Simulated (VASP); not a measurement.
Here is a VASP 6.6.1 calculation.

File INCAR:

```
SYSTEM = Cr
PREC = Accurate
ENCUT = 520
EDIFF = 1E-6
ISMEAR = -1
SIGMA = 0.1
LREAL = .False.
LASPH = .True.
NELM = 60
ALGO = Normal
ISIF = 2
LWAVE = .False.
LCHARG = .False.
GGA = B5
ALDAX = 1.0
AGGAX = 1.0
AGGAC = 1.0
ALDAC = 0.0
NBANDS = 19
```

Contents of KPOINTS:

```
regular mesh
0
Gamma
  16 16 8
  0 0 0
```

POSCAR

```
Cr
1.0
    2.4034668971      0.0000000000      0.0000000000
   -1.2017334486      2.0814633901      0.0000000000
    0.0000000000      0.0000000000      4.3387858198
Cr
2
Direct
    0.3333333333      0.6666666667      0.2500000000
    0.6666666667      0.3333333333      0.7500000000
```

Potentials or basis: VASP PAW PBE potentials, release 64 (Cr_pv).

Command:

```console
$ cat potpaw_PBE.64/Cr_pv/POTCAR > POTCAR
$ mpirun -np 1 vasp_std > vasp.out
```

(1) What does it give for the band gap on the k mesh?

(2) What does it give for the pressure?

## Answers

(1) none (metal or under the smearing width).

(2) 35.6 GPa.

Caveat: the pressure on the cell as given is tens of GPa; the PAW data sets were made with another functional, which shifts forces and pressure a little; the run has no spin polarisation.

Timing: the BLYP single point behind this (2 atoms in its input) took 1.7 min (wall time) on one MPI rank of Intel Xeon Platinum 8175M (Skylake/Cascade Lake). The host was shared, so the time is rough.
